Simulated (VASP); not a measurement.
# MnF₂, DFT+U run: which settings are enough?

MnF₂, P4_2/mnm (no. 136), 6 atoms in the cell. PBE, DFT+U; PAW potentials Mn_pv, F (PBE set). VASP 6.6.1.

Wanted: pressure within 0.5 GPa; gap within 0.02 eV; site moments within 0.02 μB; forces within 0.01 eV/Å.

U: 5 eV on Mn d; Moments started: antiparallel; LDAUTYPE: 2.

POSCAR:
```
MnF2
1.0
    4.8738000000      0.0000000000      0.0000000000
    0.0000000000      4.8738000000      0.0000000000
    0.0000000000      0.0000000000      3.3107000000
Mn F
2 4
Direct
    0.5000000000      0.5000000000      0.5000000000
    0.0000000000      0.0000000000      0.0000000000
    0.8053000000      0.1947000000      0.5000000000
    0.6947000000      0.6947000000      0.0000000000
    0.1947000000      0.8053000000      0.5000000000
    0.3053000000      0.3053000000      0.0000000000
```

The series start from LMAXMIX: 4; Density mixing: linear for magnets; Electronic algorithm: Normal; Aspherical terms in the spheres: true; k-point spacing (1/Å): 0.35; Cutoff (eV): 430; Precision mode: Accurate. Each series keeps the choices made before it, and each single choice may use up half of a tolerance.

## LMAXMIX

| LMAXMIX | Pressure (GPa) | Gap (eV) | Site moments, largest deviation (μB) | Forces, largest deviation (eV/Å) | SCF iterations | Time (s) |
|---|---|---|---|---|---|---|
| 4 | -0.02 | 3.861 | 0.000 | 0.000 | 20 | 50 |
| 2 | 0.15 | 3.862 | 0.000 | 0.000 | 21 | 44 |

Chosen: 4; no other choice that stays within half of the tolerance saves 30 % of the time.

## Density mixing

| Density mixing | Pressure (GPa) | Gap (eV) | Site moments, largest deviation (μB) | Forces, largest deviation (eV/Å) | SCF iterations | Time (s) |
|---|---|---|---|---|---|---|
| linear for magnets | -0.02 | 3.861 | 0.000 | 0.000 | 20 | 50 |
| default | 0.22 | 3.862 | 0.000 | 0.000 | 16 | 34 |
| AMIX 0.2, AMIX_MAG 0.8 | 0.06 | 3.861 | 0.000 | 0.000 | 18 | 36 |

Chosen: default, the fastest of those that stay within half of the tolerance.

## Electronic algorithm

| Electronic algorithm | Pressure (GPa) | Gap (eV) | Site moments, largest deviation (μB) | Forces, largest deviation (eV/Å) | SCF iterations | Time (s) |
|---|---|---|---|---|---|---|
| Normal | 0.22 | 3.862 | 0.000 | 0.000 | 16 | 34 |
| Fast | 0.18 | 3.862 | 0.000 | 0.000 | 18 | 41 |
| All | 0.15 | 3.862 | 0.000 | 0.000 | 19 | 37 |
| Damped | 0.14 | 3.862 | 0.000 | 0.000 | 24 | 40 |

Chosen: Normal.

## Aspherical terms in the spheres

| Aspherical terms in the spheres | Pressure (GPa) | Gap (eV) | Site moments, largest deviation (μB) | Forces, largest deviation (eV/Å) | SCF iterations | Time (s) |
|---|---|---|---|---|---|---|
| true | 0.22 | 3.862 | 0.000 | 0.000 | 16 | 34 |
| false | 0.22 | 3.858 | 0.000 | 0.000 | 16 | 26 |

Chosen: true.

## k-point spacing (1/Å)

| k-point spacing (1/Å) | Pressure (GPa) | Gap (eV) | Site moments, largest deviation (μB) | Forces, largest deviation (eV/Å) | SCF iterations | Time (s) |
|---|---|---|---|---|---|---|
| 0.6 | 0.30 | 3.871 | 0.000 | 0.000 | 16 | 14 |
| 0.45 | 0.24 | 3.871 | 0.000 | 0.000 | 16 | 38 |
| 0.35 | 0.22 | 3.862 | 0.000 | 0.000 | 16 | 34 |
| 0.27 | 0.28 | 3.866 | 0.000 | 0.000 | 16 | 34 |
| 0.2 (reference) | 0.27 | 3.864 | 0.000 | 0.000 | 16 | 78 |

Chosen: 0.6, the loosest value from which every tighter one stays within half of the tolerance.

## Cutoff (eV)

| Cutoff (eV) | Pressure (GPa) | Gap (eV) | Site moments, largest deviation (μB) | Forces, largest deviation (eV/Å) | SCF iterations | Time (s) |
|---|---|---|---|---|---|---|
| 300 | -60.12 | 3.914 | 0.001 | 0.065 | 16 | 26 |
| 360 | -17.23 | 3.866 | 0.000 | 0.017 | 16 | 29 |
| 430 | 0.30 | 3.871 | 0.000 | 0.000 | 16 | 14 |
| 520 | 4.87 | 3.867 | 0.001 | 0.001 | 16 | 28 |
| 700 (reference) | 4.69 | 3.871 | 0.000 | 0.000 | 16 | 31 |

Chosen: 520.

## Precision mode

| Precision mode | Pressure (GPa) | Gap (eV) | Site moments, largest deviation (μB) | Forces, largest deviation (eV/Å) | SCF iterations | Time (s) |
|---|---|---|---|---|---|---|
| Accurate | 4.87 | 3.867 | 0.000 | 0.000 | 16 | 28 |
| Normal | 4.89 | 3.868 | 0.000 | 0.002 | 16 | 12 |

Chosen: Normal.

## All choices together

| Input | Pressure (GPa) | Gap (eV) | Site moments, largest deviation (μB) | Forces, largest deviation (eV/Å) | Time (s) |
|---|---|---|---|---|---|
| chosen settings | 4.89 | 3.868 | 0.001 | 0.003 | 12 |
| reference settings throughout | 4.52 | 3.863 | 0.000 | 0.000 | 192 |

The tolerance is met.

Values of the reference run: Site moments: 4.696, -4.696, -0.016, 0.016, -0.016, 0.016 μB.

## The input

INCAR:
```
SYSTEM = MnF2
ALGO = Normal
EDIFF = 1E-6
ENCUT = 520
GGA = PE
ISIF = 2
ISMEAR = 0
ISPIN = 2
LASPH = .True.
LCHARG = .False.
LDAU = .True.
LDAUJ = 0 0
LDAUL = 2 -1
LDAUPRINT = 1
LDAUTYPE = 2
LDAUU = 5 0
LMAXMIX = 4
LORBIT = 11
LREAL = .False.
LWAVE = .False.
MAGMOM = 5 -5 0 0 0 0
NELM = 200
PREC = Normal
SIGMA = 0.05
```

KPOINTS:
```
Automatic mesh
0
Gamma
  3 3 4
  0 0 0
```

Commands:
```
cat potpaw_PBE.64/Mn_pv/POTCAR potpaw_PBE.64/F/POTCAR > POTCAR
mpirun -np 4 vasp_std > vasp.out
```

Limits: The series keep one set of starting moments; the moments are antiparallel here, which needn't be the real order.

The chosen input took VASP 6.6.1 12 s on 4 cores (Intel Xeon 6975P-C (Granite Rapids)), a shared host.
